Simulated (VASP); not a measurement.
Here is a VASP 6.6.1 calculation.

INCAR

```
ALGO     = Normal         # electronic algorithm
EDIFF    = 1E-6           # SCF threshold, eV
ENCUT    = 500            # plane-wave cutoff, eV
GGA      = PE             # functional
GGA_COMPAT= F            
ISIF     = 2              # what is computed and relaxed
ISMEAR   = 0              # smearing method
LASPH    = T              # aspherical terms in the spheres
LCHARG   = F              # write CHGCAR
LREAL    = F              # projectors in reciprocal space
LWAVE    = F              # write WAVECAR
NBANDS   = 17             # bands
NELM     = 120            # most SCF steps
PREC     = Accurate       # precision mode
SIGMA    = 0.01           # smearing width, eV
```

File KPOINTS:

```
k-points
0
Gamma
  10 10 10
```

File POSCAR:

```
SnTe
1.0
    0.0000000000      3.2054575693      3.2054575693
    3.2054575693      0.0000000000      3.2054575693
    3.2054575693      3.2054575693      0.0000000000
Sn Te
1 1
Direct
    0.0000000000      0.0000000000      0.0000000000
    0.5000000000      0.5000000000      0.5000000000
```

Potentials or basis: VASP PAW PBE potentials, release 64 (Sn_d, Te).

Launch:

```sh
$ cat potpaw_PBE.64/Sn_d/POTCAR potpaw_PBE.64/Te/POTCAR > POTCAR
$ mpirun -np 1 vasp_std > vasp.out
```

Q: Estimate the band gap on the k mesh.

A: 0.05 eV.

Q: Estimate the pressure.

A: -0.1 GPa.

Caveat: semilocal functionals underestimate gaps, and a narrow one can read as zero; spin-orbit coupling is left out, which moves the levels of the heavy elements.

**The experiment to reproduce.**

A printed reference work, textbook reports, for a bulk crystal of SnTe at 300 K: band gap 0.18 eV (direct).

Against the measured gap of SnTe, 0.18 eV (direct; 300 K; a printed reference work, textbook), the calculated 0.05 eV is off by -0.13 eV. Spin-orbit coupling on Sn, Te is left out. The value is that of PBE on a finite k mesh, which can miss the band edges, without temperature or zero-point motion. Semilocal functionals fall short of measured gaps as a rule.

Run time: the PBE single point behind this (2 atoms in its input) took 56 s of wall time on one MPI rank of Intel Xeon 8481C. The host was shared with other jobs, which can slow a run.
